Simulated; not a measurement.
**Si started on an I site in cubic perovskite CsSnI3, 40 atoms, charge 0**

All numbers come from an electronic-structure code (PAW, plane waves, no spin–orbit coupling) at the single k point (¼, ¼, ¼) without its symmetry partners. The atoms were relaxed with PBEsol in a fixed cell; other functionals are single points on those atoms unless said otherwise. The valence top and gap of the host come from its small cell on a dense mesh, with the band extrema sought between the mesh points, lined up by the mean potential, PBEsol gap 0.15 eV, r²SCAN gap 0.31 eV.

Cell: a = 12.314 Å, b = 12.314 Å, c = 12.314 Å, α = 90.00°, β = 90.00°, γ = 90.00°.

Nearest atoms after relaxation, from the placed atom (for vacancies from the middle of the vacant sites): Sn at 2.73 Å, Sn at 2.82 Å.

Chemical potentials μ are those of reference phases of the elements at zero temperature by the same functional (the usual solids, diamond for C, grey Sn, and the molecules H2, N2, O2, F2, Cl2, Br2 and S8).

| functional | E(defect) − E(host) − Σ nμ + q·E_VBM (eV) | monopole (eV) | alignment (eV) | formation energy at E_F = VBM (eV) | moment (μB) | wall time, shared host |
| --- | --- | --- | --- | --- | --- | --- |
| PBEsol | 4.42 | 0.00 | 0.00 | 4.42 | 3.0 | 18 s on NVIDIA GB200 (relaxation) |
| r²SCAN | 4.41 | 0.00 | 0.00 | 4.41 | 3.0 | 8.1 s on NVIDIA GB200 |

r²SCAN one-electron levels near the gap (the ten most localised at most), from the host's valence top:

```
level (eV)  spin  filling  atoms sharing it  element of the atom with most weight
      0.53  down     0.00               4.6                                    Si
      0.59  down     0.00               4.2                                    Si
```

All elements are taken at their own reference at once; growth conditions shift these energies, within the limits that competing phases set.

The ideal cubic host may itself distort, and that gain is in these energies.

One k point and a cell of this size can leave errors of several tenths of an eV in such numbers.
